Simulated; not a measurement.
The calculation used an electronic-structure code, DFT PBE, scalar-relativistic, plane waves, PAW. All cells share a 420 eV cutoff and Γ-centred k meshes spaced about 0.3 Å⁻¹ or finer (0.25 for metals, 2π included). No spin polarisation.

These are static total energies at zero pressure.

Compare these two cells of SiW₂, each relaxed at this level.

A.

```
CELL_PARAMETERS angstrom
6.99346 0.00000 0.00000
-3.49673 6.05651 0.00000
0.00000 0.00000 3.15311
ATOMIC_POSITIONS crystal
Si 0.66667 0.33333 0.00000
Si 0.33333 0.66667 0.00000
Si 0.00000 0.00000 0.50000
W 0.00000 0.72950 0.00000
W 0.72950 0.00000 0.00000
W 0.27050 0.27050 0.00000
W 0.00000 0.39165 0.50000
W 0.60835 0.60835 0.50000
W 0.39165 0.00000 0.50000
```

B.

```
CELL_PARAMETERS angstrom
3.20091 0.00000 0.00000
0.00000 3.20091 0.00000
0.00000 0.00000 8.73367
ATOMIC_POSITIONS crystal
Si 0.00000 0.50000 0.91946
Si 0.50000 0.00000 0.08054
W 0.00000 0.50000 0.58846
W 0.50000 0.00000 0.41154
W 0.50000 0.00000 0.77399
W 0.00000 0.50000 0.22601
```

Task: Which is lower in energy, and by how much?

Result: B is lower, by 124 meV/atom. A has the Fe2P type, space group P-62m (No. 189), 14.8 Å³/atom and no gap on its mesh; B has space group P4/nmm (No. 129), 14.9 Å³/atom and no gap. Counting Si atoms around W (those within 1.25 times the shortest such distance or 1.15 times the sum of covalent radii, 1.27 where that leaves under three; a slash parts the counts of unlike sites), A has W 4/5 and B has W 1/5. In A, around Si on a site of symmetry -6 lie 9 W at 2.58–2.67 Å and 2 Si at 3.15 Å; Si on a site of symmetry -62m has 6 W at 2.46 Å, 3 W at 2.74 Å and 2 Si at 3.15 Å; around W on its first site lie 4 Si at 2.46–2.58 Å, 6 W at 2.84–2.90 Å and 4 W at 3.15–3.28 Å; 1 more site not described. In B, Si is surrounded by 5 W at 2.60–2.68 Å, 4 Si at 2.67 Å, 1 W at 2.89 Å and 4 Si at 3.20 Å; W on its first site has 8 W at 2.74–2.78 Å, 1 Si at 2.89 Å and 5 W at 3.17–3.20 Å; around W on its second site lie 5 Si at 2.60–2.68 Å, 4 W at 2.78 Å and 5 W at 3.17–3.20 Å. Both come from trial cells of a structure search.

Spin–orbit coupling, which can matter for W, is left out. With atoms moved at random, B came back. A had no clear such test and can be a saddle point.

Wall-clock times, where recorded: PBE cell relaxation (2 runs, 6 to 9 atoms), 53 s to 3.2 min each on one thread; PBE phonon run, 4.5 min on 3 threads. They ran on Arm Neoverse V1. Launch command of the longest: `dft run input.yaml --threads 3 --pin off --max-ram 7680MiB --backend cpu --events-out ev --progress --plain --runs-dir out`. This isn't a like-for-like benchmark. The hosts were shared, so the times are rough. The program was a development build.
